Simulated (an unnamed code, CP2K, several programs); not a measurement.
Energy against volume for In4P3N, ordered on the zincblende lattice (Pmm2) with 8 atoms a cell, at fixed shape and fractional coordinates, computed by several methods (PBE and r2SCAN, where shown, with plane waves in the unnamed code); the cell shown is that of r2SCAN. With free coordinates or axes held, a curve is too stiff, and on another method's shape its minimum isn't the method's own volume. The symmetry is Pmm2 (No. 25, orthorhombic); conventional cell a = 4.010 Å, b = 8.092 Å, c = 5.627 Å, 22.83 Å³ an atom. N has 4 In at 2.20–2.29 Å; In has 2 N at 2.29 Å and 2 P at 2.55 Å; P has 4 In at 2.51–2.55 Å; In has 1 N at 2.20 Å and 3 P at 2.53–2.59 Å; P has 4 In at 2.53–2.59 Å; In has 4 P at 2.51–2.53 Å. (Calculated; spin-unpolarised; the phase may be known or hypothetical.) Energies count from each curve's lowest point; fits are third-order Birch-Murnaghan.

```
N In P
1.0
     4.01022    0.00000    0.00000
     0.00000    8.09222    0.00000
     0.00000    0.00000    5.62732
N In P
1 4 3
Direct
  0.00000 0.00000 0.00289
  0.50000 0.00000 0.80725
  0.00000 0.77833 0.22837
  0.50000 0.50000 0.72791
  0.00000 0.22167 0.22837
  0.50000 0.76766 0.50186
  0.00000 0.50000 0.00150
  0.50000 0.23234 0.50186
```

light PBE (260 eV, its own mesh), on the shape of the cell shown:
```
V (Å³/atom)  E (meV/atom)
     21.001         96.40
     21.914         33.20
     22.827         17.13
     23.740          0.36
     24.653          0.00
     25.566         29.40
```
The points scatter about a smooth fit, as a low cutoff and a light mesh can make them, so no fit is quoted.

Q: PBE, on the shape of its own relaxed cell, gives

| V (Å³/atom) | E (meV/atom) |
| --- | --- |
| 22.069 | 20.66 |
| 22.774 | 4.87 |
| 23.478 | 0.00 |
| 24.183 | 4.34 |
| 24.887 | 16.42 |

What equilibrium volume and bulk modulus follow?

A: V₀ = 23.48 Å³ an atom and B₀ = 70 GPa.

Q: r2SCAN, on the shape of its own relaxed cell, gives
```tsv
V (Å³/atom)	E (meV/atom)
21.457	22.97
22.142	5.40
22.827	0.00
23.512	4.89
24.197	18.49
```
What equilibrium volume and bulk modulus follow?

A: V₀ = 22.82 Å³ an atom and B₀ = 80 GPa.

Q: PBE/DZVP (CP2K), on the shape of the cell shown, gives
```
V (Å³/atom)  E (meV/atom)
     20.088        159.28
     21.457         52.46
     22.827          4.90
     24.197          0.00
     25.566         25.67
```
What equilibrium volume and bulk modulus follow?

A: V₀ = 23.69 Å³ an atom and B₀ = 69 GPa.

Q: PBE/SZV (CP2K), on the shape of the cell shown, gives
```
V (Å³/atom)  E (meV/atom)
     20.088        255.42
     21.457        109.75
     22.827         30.56
     24.197          0.00
     25.566          4.66
```
What equilibrium volume and bulk modulus follow?

A: V₀ = 24.65 Å³ an atom and B₀ = 67 GPa.

Wall times with 8 atoms in the input, where recorded: PBE single point in the unnamed code (11 runs), 1.1 to 13 s each; r2SCAN single point in the unnamed code (5 runs), 23 to 26 s each. They ran on 2 threads of Arm Neoverse V2. Each time covers all that its run computed. The hosts were shared with other jobs. The unnamed code was a development build.
